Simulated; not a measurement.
An input (plane waves, PAW) for LuP (WC-type structure) that has something wrong with it:

```yaml
crystal:
  lattice:
    - [3.819410264216, 0.0, 0.0]
    - [-1.909705132108, 3.307706316286, 0.0]
    - [0.0, 0.0, 3.4757192223]
  atoms:
    - { symbol: Lu, position: [-3.700743415525e-17, 0.0, 0.0] }
    - { symbol: P, position: [0.6666666666667, 0.3333333333333, 0.5] }
basis:
  ecutwfc: "400 K"
  ecutrho_ratio: 4
kpoints:
  mp_grid: { grid: [10, 10, 10] }
hamiltonian:
  xc: pbe
scf:
  occupations: { method: gaussian, width: 0.05 }
  max_iter: 50
output:
  forces: true
  stress: true
```

Launched as:
```sh
dft run input.yaml --threads 2 --pin off --max-ram 2662MiB --backend cpu --events-out ev --progress --plain --runs-dir out
```

Task: What is wrong with it?

Result: A cutoff in the wrong unit. Against the sound input: basis.ecutwfc: 420 → "400 K" (the cap on iterations is only a precaution).

What the program printed:

```
Error: inconsistent input (basis.ecutwfc, kpoints): the smallest per-k basis holds n_pw = 0 plane waves (k-point 1, counted from 0 among those solved) but the deck needs at least 16 band(s) per channel, and no run solves more bands than the smallest per-k basis has plane waves; raise basis.ecutwfc until the smallest per-k basis, which caps the automatic band count, holds at least 16 plane waves
```

The input was refused before any iteration. Cost: 0.06 s on 2 threads of Arm Neoverse V2, with other jobs on the host, peak memory 0.077 GiB. The run before the change (PBE, 420 eV, 10×10×10 mesh) gave:

```tsv
run	P (GPa)	gap on the mesh (eV)	cell moment (μB)	largest force component (eV/Å)
sound	0.0	metal	–	0.000
```

This is a trial structure: such lanthanide and actinide compounds mostly take the rock-salt structure.
